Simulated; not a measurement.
Trial structures of Be₃Te₂S: starts and ends

Theory: DFT PBE, scalar-relativistic, plane waves, PAW. All cells share a 420 eV cutoff and Γ-centred k meshes spaced about 0.3 Å⁻¹ or finer (0.25 for metals, 2π included). No spin polarisation in the final relaxations.

Each guess was relaxed in cell and atoms at zero pressure, within the symmetry of its start. All energies are static (0 K, no zero-point motion). Coordination counts S or Te atoms around Be (for each partner element, those within 1.25 times its shortest distance or 1.15 times the sum of covalent radii, where it is the nearest in units of that sum or under 1.3).

| guess | made from | start group | V start (Å³/atom) | end group | V end (Å³/atom) | coordination at the end | gap on mesh (eV) | E over the lowest end (meV/atom) |
| --- | --- | --- | --- | --- | --- | --- | --- | --- |
| 1 | a cell proposed by chemical analogy | Cc | 18.2 | ? | ? | ? | ? | ? |
| 2 | a cell proposed by chemical analogy | Cmc2_1 | 18.2 | Cmc2_1 | 19.7 | Be 4 | 2.56 | 0 |
| 3 | a cell proposed by chemical analogy | P3m1 | 18.2 | P3m1 | 19.9 | Be 4 | 1.63 | 47 |
| 4 | a cell proposed by chemical analogy | I-4m2 | 18.2 | I-4m2 | 19.8 | Be 4 | 1.90 | 32 |
| 5 | a cell proposed by chemical analogy | Imm2 | 18.2 | Imm2 | 19.7 | Be 4 | 1.72 | 9 |

Guess 1 as it starts:

```cif
data_structure
_symmetry_space_group_name_H-M 'P 1'
_symmetry_Int_Tables_number 1
_cell_length_a 6.4424
_cell_length_b 6.4424
_cell_length_c 6.4400
_cell_angle_alpha 99.590
_cell_angle_beta 99.590
_cell_angle_gamma 120.025
_cell_volume 218.19
loop_
_atom_site_label
_atom_site_type_symbol
_atom_site_fract_x
_atom_site_fract_y
_atom_site_fract_z
_atom_site_occupancy
Be1 Be 0.37500 0.87500 0.37500 1
Be2 Be 0.87500 0.37500 0.87500 1
Be3 Be 0.04170 0.20830 0.37500 1
Be4 Be 0.54170 0.70830 0.87500 1
Be5 Be 0.20830 0.04170 0.87500 1
Be6 Be 0.70830 0.54170 0.37500 1
Te1 Te 0.75000 0.25000 0.50000 1
Te2 Te 0.25000 0.75000 0.00000 1
Te3 Te 0.41670 0.58330 0.50000 1
Te4 Te 0.58330 0.41670 0.00000 1
S1 S 0.91670 0.08330 0.00000 1
S2 S 0.08330 0.91670 0.50000 1
```

Problem. Predict the end of this guess and its energy over the lowest end.

Solution. It ends in Te and S ordered on zinc blende sites, space group Cc (No. 9), with a = 6.613 Å, b = 11.455 Å, c = 6.600 Å, β = 109.3°, 19.7 Å³/atom and a gap of 2.02 eV; its coordination is Be 4. It lies 5 meV/atom over the lowest end, above guess 2 and below guess 5. Counting S or Te atoms around Be, this end and the lowest (guess 2) both have Be 4.

```
Be Te S
1.0
     3.30649   -5.72762    0.00000
     3.30649    5.72762    0.00000
    -2.17752    0.00000    6.23073
Be Te S
6 4 2
Direct
  0.34357 0.88332 0.38668
  0.88332 0.34357 0.88668
  0.03571 0.17173 0.35204
  0.57607 0.74195 0.88793
  0.17173 0.03571 0.85204
  0.74195 0.57607 0.38793
  0.75343 0.24529 0.49965
  0.24529 0.75343 0.99965
  0.41437 0.58553 0.49942
  0.58553 0.41437 0.99942
  0.92219 0.07683 0.99927
  0.07683 0.92219 0.49927
```

Formation energies are uncorrected and refer to the elements' standard structures at the same level.

Problem. Is the lowest end bound against the elements?

Solution. Yes: its formation energy is −0.545 eV/atom. Whether it is stable depends on the other phases of the system, which aren't compared here.

These runs have no spin–orbit coupling, which can matter for Te. Kohn–Sham gaps at this level usually fall short of measured ones. The missing spin–orbit coupling can work the other way here. The reference forms of S and Te are held partly by dispersion forces, which this level lacks. With atoms moved at random, Cmc2_1, Cc and Imm2 came back. Without a clear test, and held by symmetry: I-4m2 and P3m1. A lower structure may well exist outside this small set. Some structure types and database cells were kept out of the candidates from the start, so a known form may be missing.

Timing: 10 of the runs behind this (PBE cell relaxation; inputs of 6 to 12 atoms) took 11 s to 7.6 min of wall time each (median 61 s), on one thread of AMD EPYC 7R43 (Zen 3). Launch command: `dft run input.yaml --threads 1 --pin off --max-ram 2560MiB --backend cpu --events-out ev --progress --plain --runs-dir out`. The hosts were shared, so the times are rough. The program was a development build.
